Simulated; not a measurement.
EuFe2As2 in the ThCr2Si2-type structure

Method: r²SCAN, scalar-relativistic; collinear spin; PAW, 500 eV, Γ-centred 10×10×10 mesh, 0.05 eV Gaussian smearing; PAW files: the program's generated set soft_2.

```yaml
crystal:
  lattice:
    - [-1.92031, 1.92031, 6.25126]
    - [1.92031, -1.92031, 6.25126]
    - [1.92031, 1.92031, -6.25126]
  atoms:
    - { symbol: Eu, position: [0.00000, 0.00000, 0.00000] }
    - { symbol: Fe, position: [0.75000, 0.25000, 0.50000] }
    - { symbol: Fe, position: [0.25000, 0.75000, 0.50000] }
    - { symbol: As, position: [0.37302, 0.37302, 0.00000] }
    - { symbol: As, position: [0.62698, 0.62698, 0.00000] }
```

The start was a prototype's sites filled with these elements; the Crystallography Open Database holds the compound in this structure.

Magnetic state: ferromagnetic, site spin moments Eu 6.79; Fe 2.90 μB.

Which orbitals carry the states at the Fermi level, and how many states are there?

Within 0.1 eV of it: Fe 3d 46 %, Eu 4f 26 %, As 4p 17 % (shares among the projected shells). The density of states at the Fermi level is about 3.8 states/eV per cell, averaged over 0.3 eV.

Density of states (tetrahedra, averaged over 0.3 eV; states/eV per cell of 5 atoms; energy in eV from the Fermi level; projections on Löwdin-orthogonalised atomic orbitals, summed over sites):

```tsv
E	total	Fe 3d up	Fe 3d down	As 4p	Eu 4f up	Eu 5d up
-6.70	0.0	0.0	0.0	0.0	0.0	0.0
-6.40	0.2	0.0	0.0	0.1	0.0	0.0
-6.10	0.6	0.1	0.0	0.3	0.0	0.0
-5.80	2.9	0.7	0.0	1.4	0.0	0.2
-5.50	3.5	0.7	0.1	1.8	0.0	0.1
-5.20	3.1	0.8	0.2	1.5	0.0	0.0
-4.90	4.5	1.8	0.1	1.9	0.0	0.1
-4.60	3.2	1.7	0.1	1.0	0.0	0.1
-4.30	5.4	2.8	0.2	1.8	0.0	0.2
-4.00	4.8	2.6	0.2	1.5	0.0	0.1
-3.70	6.9	4.5	0.2	1.6	0.0	0.1
-3.40	5.5	3.1	0.2	1.6	0.0	0.1
-3.10	8.3	5.2	0.7	1.8	0.0	0.1
-2.80	5.8	2.6	0.9	1.8	0.0	0.1
-2.50	2.7	0.8	0.4	1.1	0.0	0.1
-2.20	2.2	0.5	0.3	1.0	0.0	0.1
-1.90	2.3	0.5	0.6	0.8	0.1	0.1
-1.60	2.3	0.5	0.7	0.6	0.1	0.2
-1.30	3.9	1.2	1.3	0.7	0.2	0.2
-1.00	4.6	0.8	1.5	0.9	0.7	0.2
-0.70	17.7	0.5	2.2	0.9	13.3	0.3
-0.40	9.7	0.3	1.5	0.6	6.8	0.2
-0.10	3.7	0.2	1.2	0.6	1.2	0.2
0.20	3.0	0.2	1.4	0.6	0.3	0.2
0.50	2.3	0.1	1.3	0.5	0.1	0.1
0.80	3.5	0.1	2.1	0.6	0.1	0.2
1.10	5.0	0.1	3.8	0.4	0.0	0.2
1.40	4.1	0.0	2.6	0.4	0.0	0.3
1.70	5.2	0.0	3.4	0.6	0.0	0.4
2.00	3.1	0.0	1.6	0.5	0.0	0.4
2.30	2.0	0.0	0.6	0.4	0.0	0.4
2.60	1.5	0.0	0.4	0.3	0.0	0.4
2.90	1.4	0.0	0.3	0.3	0.0	0.4
3.20	2.4	0.0	0.2	0.2	0.0	1.0
3.50	2.6	0.0	0.2	0.2	0.0	1.0
3.80	3.1	0.0	0.2	0.3	0.0	1.2
4.10	2.6	0.0	0.2	0.2	0.0	0.7
```

Without a U the 4f levels of Eu lie too near the Fermi level, so their share of the states there, and what hangs on it, is overstated. Scalar-relativistic only: spin–orbit splittings of the heavy atoms' levels are missing. The run wasn't fully tested for a lower electronic state. Site moments are of spin, integrated over atomic spheres. No antiparallel order was tried.

Time and hardware: the run behind this (5 atoms in its input, 2 SCF iterations) took 2.3 min of wall time on 4 threads of Arm Neoverse V2, with a peak memory of 2.2 GiB. Command: `dft run input.yaml --threads 4 --pin off --max-ram 7168MiB --backend cpu --events-out ev --progress --plain --runs-dir out`. The host was shared, and the program was a development build.
